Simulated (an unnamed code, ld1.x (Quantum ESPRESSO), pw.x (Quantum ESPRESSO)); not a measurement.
rubidium (Rb): does the TM potential hold in the solid?

```
Element                 : Rb (Z = 37)
Generator               : ld1.x (Quantum ESPRESSO) 7.5
Type                    : norm-conserving Troullier–Martins (Kleinman–Bylander form)
Functional              : PBE
Relativity              : scalar-relativistic
Frozen core             : [Kr]
Valence charge          : 1
Reference configuration : 5s0.75 5p0.25
Partial waves           : 5s (bound): rc 2.90 bohr; 5p (bound): rc 3.65 bohr; 4d channel at 0.05 Ry: rc 3.95 bohr
Local potential         : all-electron potential smoothed inside 3.35 bohr (lloc = -1)
Core correction         : none
```

Atomic tests: cutoffs needed: 6 Ry and 8 Ry (the cutoffs (Ry, on a coarse ladder) from which the occupation-weighted sum of valence levels, in a spherical-Bessel basis at the reference potential, stays within 10 and 1 mRy of its value at 400 Ry); ghost test: no extra level below or beside the all-electron valence levels (s, p, d, f tested) (spherical-Bessel basis up to 400 Ry, 20 bohr box); largest excitation error: +61 meV (all-electron minus pseudo) for 5s0 5p1, out of 3 test configurations.

Crystal test: sc Rb in pw.x 7.5, no spin, 8³ k-points, Fermi–Dirac smearing 0.01 Ry, cutoffs 35/140 Ry. The reference is all-electron LAPW (unnamed code) with the same functional, mesh and smearing; V0 and B0 come from Birch–Murnaghan fits to the pressures at five volumes. Errors are pseudo minus all-electron; Δ is the rms difference of the E(V) curves that follow from these fits, minima aligned, over ±6 % about the mean V0. Mesh and smearing are coarse, so the numbers serve the comparison and aren't converged zero-temperature values; the lattice is a test structure that the element need not adopt.

All-electron: a0 = 4.633 Å (V0 = 99.45 Å³/atom), B0 = 2.1 GPa.

Task: How far does the potential miss the all-electron equation of state?

Result: mean pressure error (GPa): +0.01; a0 (Å): 4.644; a0 error (%): +0.25; B0 error (%): -11.6; Δ (meV/atom): 0.3. This is a poor potential for the solid. The logarithmic derivative shows an extra or strongly shifted pseudo pole above the reference energy (s near 0.22 Ry).

| V (Å³/atom) | P all-electron (GPa) | P pseudo (GPa) |
| --- | --- | --- |
| 94.525 | 0.12 | 0.12 |
| 97.013 | 0.05 | 0.06 |
| 99.500 | -0.00 | 0.01 |
| 101.987 | -0.05 | -0.03 |
| 104.475 | -0.09 | -0.07 |

Task: At the middle volume, how do free energy and pressure move when the wave cutoff is lowered (ecutrho kept at four times it)?

Result:

```tsv
cutoff (Ry)	shift of F (meV/atom)	shift of P (GPa)
16	+1.9	-0.01
21	+0.9	+0.00
28	+0.2	-0.00
```

The run at the middle volume (35 k-points, 10 iterations) took about 11 s on one core of a shared host (Neoverse-V1, 32 threads, 247 GiB, load 27).
